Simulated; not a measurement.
**Se started on a N site in β-Si3N4, 42 atoms, charge −1 (first site at 0.700, 0.670, 0.417 in fractions of the cell)**

All numbers come from an electronic-structure code (PAW, plane waves, no spin–orbit coupling) at the single k point (¼, ¼, ¼) without its symmetry partners. The atoms were relaxed with PBEsol in a fixed cell; other functionals are single points on those atoms unless said otherwise. The valence top and gap of the host come from its small cell on a dense mesh, with the band extrema sought between the mesh points, lined up by the mean potential, PBEsol gap 4.19 eV, HSE06 gap 5.76 eV. The charge correction uses an assumed dielectric constant of 8.

Cell: a = 7.625 Å, b = 7.625 Å, c = 8.731 Å, α = 90.00°, β = 90.00°, γ = 120.00°.

Nearest atoms after relaxation, from the placed atom (for vacancies from the middle of the vacant sites): Si at 2.20 Å, Si at 2.20 Å, Si at 2.40 Å, N at 2.71 Å, N at 2.72 Å, N at 2.87 Å, N at 2.87 Å, N at 2.98 Å.

Chemical potentials μ are those of reference phases of the elements at zero temperature by the same functional (the usual solids, diamond for C, grey Sn, and the molecules H2, N2, O2, F2, Cl2, Br2 and S8).

```
functional  E(defect) − E(host) − Σ nμ + q·E_VBM (eV)  monopole (eV)  alignment (eV)  formation energy at E_F = VBM (eV)  moment (μB)                         wall time, shared host
    PBEsol                                      10.35           0.33           -0.39                               10.29  0 (no spin)  38 s on 7 threads of Neoverse-V2 (relaxation)
```

(1) Estimate the formation energy and moment that HSE06 gives on these atoms.

HSE06 one-electron levels near the gap (the ten most localised at most), from the host's valence top, not corrected for the charge's images:

```tsv
level (eV)	spin	filling	atoms sharing it	element of the atom with most weight
0.12	both	2.00	7.5	Se
2.30	both	2.00	9.2	Si
5.77	both	0.00	18.3	spread
6.04	both	0.00	18.6	spread
```

All elements are taken at their own reference at once; growth conditions shift these energies, within the limits that competing phases set.

One k point and a cell of this size can leave errors of several tenths of an eV in such numbers.

## Answers

(1) 11.60 eV at E_F = VBM (11.66 eV before the monopole term 0.33 eV and the alignment -0.39 eV), moment 0 (no spin).
